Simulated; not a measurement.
Suppose Mg₇Se takes space group P-6m2 (No. 187), with Mg on 3j, 3k and 1f; Se on 1a. This trial cell of Mg₇Se was written down by chemical analogy.

The calculation used an electronic-structure code, DFT PBE, scalar-relativistic, plane waves, PAW. Cutoff 420 eV, Γ-centred mesh, Gaussian smearing, no spin polarisation.

Energies over the elements count from the elements' standard structures at the same level, with no fitted energy shifts.

Problem. Which cell and coordinates does it relax to?

Solution.

Space group P-6m2 (No. 187). a = 6.246 Å, b = 6.246 Å, c = 5.301 Å, α = 90.00°, β = 90.00°, γ = 120.00°
```
atom  site  symmetry       x       y       z
  Mg    3j       mm2  0.5014  0.0028  0.0000
  Mg    3k       mm2  0.6663  0.8331  0.5000
  Mg    1f      -6m2  0.6667  0.3333  0.5000
  Se    1a      -6m2  0.0000  0.0000  0.0000
```

Mg on a site of symmetry mm2 has 10 Mg at 3.10–3.21 Å and 2 Se at 3.12 Å; around Mg on a second site of symmetry mm2 lie 10 Mg at 3.12–3.21 Å and 2 Se at 3.21 Å; around Mg on a site of symmetry -6m2 lie 12 Mg at 3.12–3.20 Å; Se is surrounded by 12 Mg at 3.12–3.21 Å. Another local minimum with the same sites may exist.

Problem. And its energy and gap?

Solution. The energy over the elements is −0.12 eV/atom and the gap on the 6×6×6 mesh of the 8-atom cell is 0 eV (a metal).

The last run used Gaussian smearing of 0.10 eV. The reference form of Se is held partly by dispersion forces, which this level lacks. A structure relaxed within its symmetry needn't be a true minimum. Another cell of the same search, in Fm-3m, lies 38 meV/atom lower, so this cell isn't the stable form at this level.

Run times: 3 of the runs behind this (PBE cell relaxation; inputs of 8 atoms) needed 11 to 57 s of wall time each, on one thread of Intel Xeon 6975P-C (Granite Rapids). Launch command: `dft run input.yaml --threads 1 --pin off --max-ram 2560MiB --backend cpu --events-out ev --progress --plain --runs-dir out`. The hosts were shared with other jobs. The program was a development build.
